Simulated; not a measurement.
## Charge transition levels of an O vacancy in monoclinic HfO2 (first site at 0.464, 0.419, 0.580 in fractions of the cell)

Supercell of 95 atoms (a = 10.192 Å, b = 10.353 Å, c = 10.541 Å, α = 90.00°, β = 99.61°, γ = 90.00°), the single k point (¼, ¼, ¼) without its symmetry partners, the program with PAW and plane waves, without spin–orbit coupling. Each charge state was relaxed with PBEsol; other functionals are single points on PBEsol atoms unless said otherwise; where several starts ran, each row takes the lowest. The valence top and gap of the host come from its small cell on a dense mesh, with the band extrema sought between the mesh points, lined up by the mean potential. Energies hold the monopole and alignment terms (assumed dielectric constant 18) and put the Fermi level at the host's valence top.

PBEsol (host gap 3.97 eV):

```
charge  energy less that of q = +2 (eV)  moment (μB)  nearest atoms to the placed atom or the middle of the vacant sites (Å)
    +2                            0.000  0 (no spin)                       O 2.17, Hf 2.27, Hf 2.28, Hf 2.30, O 2.41, O 2.52
    +1                            2.567          1.0                       Hf 2.14, Hf 2.15, Hf 2.21, O 2.36, O 2.50, O 2.65
     0                            5.555  0 (no spin)                       Hf 1.97, Hf 2.03, Hf 2.14, O 2.47, O 2.52, O 2.71
   −1*                            9.675          1.0                       Hf 1.92, Hf 2.00, Hf 2.12, O 2.52, O 2.52, O 2.74
```

(1) Where do the PBEsol transition levels lie? A level (q/q′) is [E(q′) − E(q)]/(q − q′).

HSE06 (host gap 5.67 eV):

```csv
charge,energy less that of q = +2 (eV),moment (μB),nearest atoms to the placed atom or the middle of the vacant sites (Å)
+2,0.000,0 (no spin),"O 2.17, Hf 2.27, Hf 2.28, Hf 2.30, O 2.41, O 2.52"
+1,3.587,1.0,"Hf 2.14, Hf 2.14, Hf 2.21, O 2.37, O 2.49, O 2.65"
0,7.679,0 (no spin),"Hf 1.98, Hf 2.02, Hf 2.14, O 2.47, O 2.52, O 2.71"
−1,13.169,1.0,"Hf 1.92, Hf 2.00, Hf 2.12, O 2.52, O 2.52, O 2.74"
```

(2) Where do the HSE06 transition levels lie? A level (q/q′) is [E(q′) − E(q)]/(q − q′).

HSE06 (atoms relaxed with HSE06) (host gap 5.67 eV):

```tsv
charge	energy less that of q = +2 (eV)	moment (μB)	nearest atoms to the placed atom or the middle of the vacant sites (Å)
+2	0.000	0 (no spin)	O 2.15, Hf 2.26, Hf 2.27, Hf 2.30, O 2.40, O 2.49
+1	3.597	1.0	Hf 2.13, Hf 2.13, Hf 2.21, O 2.36, O 2.50, O 2.63
0	7.687	0 (no spin)	Hf 1.97, Hf 2.01, Hf 2.13, O 2.46, O 2.53, O 2.70
```

(3) Where do the HSE06 (atoms relaxed with HSE06) transition levels lie? A level (q/q′) is [E(q′) − E(q)]/(q − q′).

r²SCAN (host gap 4.58 eV):

```tsv
charge	energy less that of q = +2 (eV)	moment (μB)	nearest atoms to the placed atom or the middle of the vacant sites (Å)
+2	0.000	0 (no spin)	O 2.17, Hf 2.27, Hf 2.28, Hf 2.30, O 2.41, O 2.52
+1	2.803	1.0	Hf 2.14, Hf 2.14, Hf 2.21, O 2.37, O 2.49, O 2.65
0	6.163	0 (no spin)	Hf 1.98, Hf 2.02, Hf 2.14, O 2.47, O 2.52, O 2.71
```

(4) Where do the r²SCAN transition levels lie? A level (q/q′) is [E(q′) − E(q)]/(q − q′).

(5) By HSE06 the formation energies against the elements at the valence top are -1.12 eV (q = +2), 2.46 eV (q = +1), 6.56 eV (q = 0), 12.05 eV (q = −1). Which of these states is stable with the Fermi level 1.42 eV above the valence top?

* the charge sits partly or wholly in a band of the host, so this cell can't place a level with this state, and a match or miss with it says little.

A level within a few tenths of an eV of an edge may be shallow, or near the edge only because that functional's gap is too small. A cell of this size at one k point can't place a shallow carrier.

Semilocal functionals tend to spread a hole or an electron that a hybrid traps, and a hybrid on PBEsol atoms lacks the distortion that traps it.

Each state relaxed from few starts and may have missed a lower structure; the structure can change with the charge, also beyond the atoms listed.

By PBEsol the host's top filled band at this k point lies 0.10 eV below the valence top and its lowest empty band 0.22 eV above the conduction edge. A charge in those bands shifts the levels by as much, and the point-charge term doesn't apply to it.

A level outside the gap means that one of its two charge states isn't stable for a Fermi level in the gap, in this cell.

## Answers

(1) Among the charges computed, from the valence top: (+2/+1) at 2.57 eV; (+1/0) at 2.99 eV; (0/−1) at 4.12 eV (with a starred state), above the gap.

(2) Among the charges computed, from the valence top: (+2/+1) at 3.59 eV; (+1/0) at 4.09 eV; (0/−1) at 5.49 eV.

(3) Among the charges computed, from the valence top: (+2/+1) at 3.60 eV; (+1/0) at 4.09 eV.

(4) Among the charges computed, from the valence top: (+2/+1) at 2.80 eV; (+1/0) at 3.36 eV.

(5) E(q) + q·E_F gives 1.72 eV (q = +2), 3.88 eV (q = +1), 6.56 eV (q = 0), 10.63 eV (q = −1), so q = +2 (charges beyond the list could lie lower).

The vacancy is a deep donor: in all three functionals both donor levels lie in the upper half of the gap, well below the conduction edge, so it shouldn't readily supply free electrons. The neutral vacancy holds two electrons in a state built largely from Hf 5d orbitals pointing into the empty site. Removing them unscreens the neighbouring Hf ions, which move outward while nearby O ions move inward. This relaxation favours the ionised states, but doesn't overcome the repulsion between the paired electrons. Among the states computed, +1 therefore keeps a narrow window of stability, between 3.59 and 4.09 eV in HSE06.

Relaxing the atoms with HSE06 barely moves these levels, so their rise from PBEsol is electronic, probably mostly a lowering of the O 2p valence top by exact exchange. The HSE06 level at 5.49 eV is too close to the conduction edge to establish a deep electron trap. The negative formation energy of +2 at the valence top suggests that vacancies would compensate acceptors. Results for one site don't show which of the inequivalent oxygen sites is vacated preferentially.

Run times: 25 of the runs behind this (inputs of 2 to 96 atoms) took 1.6 s to 25 min of wall time each (median 18 s), on one NVIDIA GB300 GPU, with 8 threads of Arm Neoverse V2. Of these: PBEsol single point (3 runs, 2 to 12 atoms), 1.6 to 7 s each; r2SCAN single point (6 runs, 2 to 95 atoms), 1.7 to 18 s each; PBEsol relaxation (3 runs, 95 atoms), 12 to 22 s each; HSE06 single point (7 runs, 2 to 95 atoms), 3.9 s to 25 min each; HSE06 relaxation (5 runs, 95 to 96 atoms), 89 s to 5.6 min each. Launch command of the longest: `dft run in.yaml --threads 8 --pin off --max-ram 76000MiB --runs-dir r --events-out ev --progress --plain --backend cuda --devices 0,`. The times give a sense of scale, and aren't a controlled comparison. The machines were shared, and the program was a development build.
